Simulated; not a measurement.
**Band structure of ReS₂**

```
CELL_PARAMETERS angstrom
0.00000 2.88178 2.88178
2.88178 0.00000 2.88178
2.88178 2.88178 0.00000
ATOMIC_POSITIONS crystal
Re 0.00000 0.00000 0.00000
S 0.25000 0.25000 0.25000
S 0.75000 0.75000 0.75000
```

Atoms are numbered in the order listed.

The structure comes from a relaxation in the same program, started in the fluorite type, and has space group Fm-3m. Whether it is a known phase or the ground state wasn't checked.

Spin polarisation is left out, and whether a magnetic state lies lower isn't shown here.

Spin–orbit coupling is left out, though it moves levels of the heavy atoms by tenths of an eV or more.

The calculation used an electronic-structure code, DFT, PBE, all-electron LAPW, scalar-relativistic.

Settings: a Γ-centred 12×12×12 k mesh, Fermi–Dirac smearing of 0.08 eV, basis error target 1 meV/atom, no spin polarisation.

Points in fractions of the reciprocal vectors of this cell: Γ (0, 0, 0), X (0.5, 0, 0.5), U (0.625, 0.25, 0.625), K (0.375, 0.375, 0.75), L (0.5, 0.5, 0.5), W (0.5, 0.25, 0.75). The path joins them by straight lines in the order Γ–X–U–K–Γ–L–W–X; legs that retrace an earlier one aren't tabulated. Energies are in eV from the Fermi level.

**Question.** Metal or insulator at this level of theory?

**Answer.** No gap opens: metallic or semimetallic.

**Question.** Tabulate bands 29 to 36, counted from the lowest band of the run, along the path.

**Answer.** 
| k (1/Å) | point | band 29 | band 30 | band 31 | band 32 | band 33 | band 34 | band 35 | band 36 |
| --- | --- | --- | --- | --- | --- | --- | --- | --- | --- |
| 0.00 | Γ | -6.61 | -1.42 | -1.42 | -0.60 | -0.60 | -0.60 | 4.59 | 4.59 |
| 0.27 |  | -5.67 | -3.07 | -1.28 | -0.70 | -0.70 | -0.13 | 3.08 | 3.08 |
| 0.55 |  | -5.40 | -3.59 | -1.37 | -1.37 | -0.90 | -0.57 | 2.71 | 2.71 |
| 0.82 |  | -5.79 | -2.40 | -2.40 | -1.27 | -1.10 | -0.45 | 3.27 | 3.27 |
| 1.09 | X | -5.51 | -2.94 | -2.94 | -1.55 | -0.23 | 1.04 | 1.79 | 3.67 |
| 1.19 |  | -5.50 | -2.99 | -2.92 | -1.45 | -0.22 | 1.00 | 1.79 | 3.60 |
| 1.28 |  | -5.45 | -3.14 | -2.88 | -1.20 | -0.19 | 0.87 | 1.80 | 3.45 |
| 1.38 |  | -5.38 | -3.38 | -2.80 | -0.90 | -0.14 | 0.61 | 1.82 | 3.32 |
| 1.48 | U | -5.27 | -3.68 | -2.69 | -0.66 | -0.07 | 0.21 | 1.89 | 3.25 |
| 1.64 |  | -4.87 | -3.87 | -2.69 | -0.55 | -0.09 | 0.04 | 2.00 | 2.84 |
| 1.81 |  | -4.51 | -4.06 | -2.71 | -0.48 | -0.22 | 0.08 | 2.10 | 2.63 |
| 1.98 |  | -4.87 | -3.87 | -2.69 | -0.55 | -0.09 | 0.04 | 2.00 | 2.84 |
| 2.14 | K | -5.27 | -3.68 | -2.69 | -0.66 | -0.07 | 0.21 | 1.89 | 3.25 |
| 2.43 |  | -4.75 | -4.74 | -2.22 | -1.51 | -0.71 | 0.24 | 2.09 | 3.15 |
| 2.72 |  | -4.04 | -3.84 | -3.77 | -1.26 | -1.01 | 0.54 | 2.06 | 2.78 |
| 3.01 |  | -5.68 | -2.59 | -2.22 | -0.78 | -0.70 | 0.28 | 2.74 | 3.07 |
| 3.30 | Γ | -6.61 | -1.42 | -1.42 | -0.60 | -0.60 | -0.60 | 4.59 | 4.59 |
| 3.54 |  | -6.00 | -2.07 | -2.07 | -1.27 | -0.07 | -0.07 | 2.81 | 3.84 |
| 3.77 |  | -4.74 | -2.80 | -2.80 | -2.72 | 0.02 | 0.02 | 1.70 | 3.72 |
| 4.01 |  | -4.14 | -3.52 | -3.19 | -3.19 | -0.53 | -0.53 | 1.47 | 4.09 |
| 4.24 | L | -4.59 | -3.27 | -3.27 | -3.19 | -0.87 | -0.87 | 1.64 | 4.28 |
| 4.44 |  | -5.16 | -3.44 | -2.90 | -2.66 | -0.68 | -0.67 | 1.74 | 3.99 |
| 4.63 |  | -5.03 | -3.78 | -2.64 | -1.50 | -0.41 | -0.28 | 2.01 | 3.37 |
| 4.82 |  | -4.51 | -4.06 | -2.71 | -0.48 | -0.22 | 0.08 | 2.10 | 2.63 |
| 5.01 | W | -4.17 | -4.17 | -2.88 | -0.59 | 0.15 | 0.65 | 2.07 | 2.07 |
| 5.15 |  | -4.68 | -3.68 | -2.89 | -0.67 | 0.04 | 0.70 | 1.89 | 2.39 |
| 5.29 |  | -5.11 | -3.28 | -2.91 | -0.97 | -0.13 | 0.83 | 1.81 | 2.87 |
| 5.42 |  | -5.41 | -3.02 | -2.93 | -1.37 | -0.21 | 0.97 | 1.79 | 3.40 |
| 5.56 | X | -5.51 | -2.94 | -2.94 | -1.55 | -0.23 | 1.04 | 1.79 | 3.67 |

Run time: the run behind this (3 atoms in its input) took 50 s on one thread (processor not recorded). The program was a development build.
